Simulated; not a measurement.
CrTe:

```xyz
2
Lattice="3.5592 0.0000 0.0000 0.0000 3.5592 0.0000 0.0000 0.0000 3.5592" Properties=species:S:1:pos:R:3 pbc="T T T"
Cr    0.0000    0.0000    0.0000
Te    1.7796    1.7796    1.7796
```

The cell comes from a database or a generator and needn't be the stable form of this composition.

Base run:

- Program: an electronic-structure code
- Functional: LDA
- Potentials or basis: built-in PAW
- Cutoff: 420 eV (not typed: the program's choice for these potentials)
- k mesh: 6 × 6 × 6
- Occupations: fermi-dirac, width 0.05 eV
- Spin: collinear spin, ferromagnetic start
- Starting moments: [3.0, 0.0] μB
- Hubbard terms: Cr d U = 6 eV

Its results: band gap on the k mesh none (metal or under the smearing width); pressure 1.4 GPa; net moment 4.28 μB per cell; site moments Cr +4.33; Te -0.34 μB.

After a change of settings the same cell gave: band gap on the k mesh none (metal or under the smearing width); pressure 3.5 GPa; net moment 4.43 μB per cell; site moments Cr +4.41; Te -0.30 μB. Which change was it?
A. hubbard terms from Cr d U = 6 eV to Cr d U = 4 eV
B. hubbard terms from Cr d U = 6 eV to Cr d U = 8 eV
C. hubbard terms from Cr d U = 6 eV to none; hubbard projectors from ortho-atomic (the default) to none

B.

Caveats: the magnetic or orbital state may not be the lowest; a cell with one magnetic atom can't hold antiferromagnetic order, which such compounds often take; the PAW data sets come from PBE, with cores solved anew for the run's functional, which leaves a small shift of forces and pressure; the U is typed as a test and isn't derived for this compound; the density of states is complete only up to the lowest level of the last band computed.

Timing: 7 timed runs behind this (inputs of 2 atoms) took 1.9 to 2.9 s of wall time each (median 2.6 s), on 2 threads of Arm Neoverse V2. Launch command: `dft run input.yaml --threads 2 --pin off --max-ram 5632MiB --backend cpu --events-out ev --progress --plain --runs-dir out`. The hosts were shared, so the times are rough. The program was a development build.
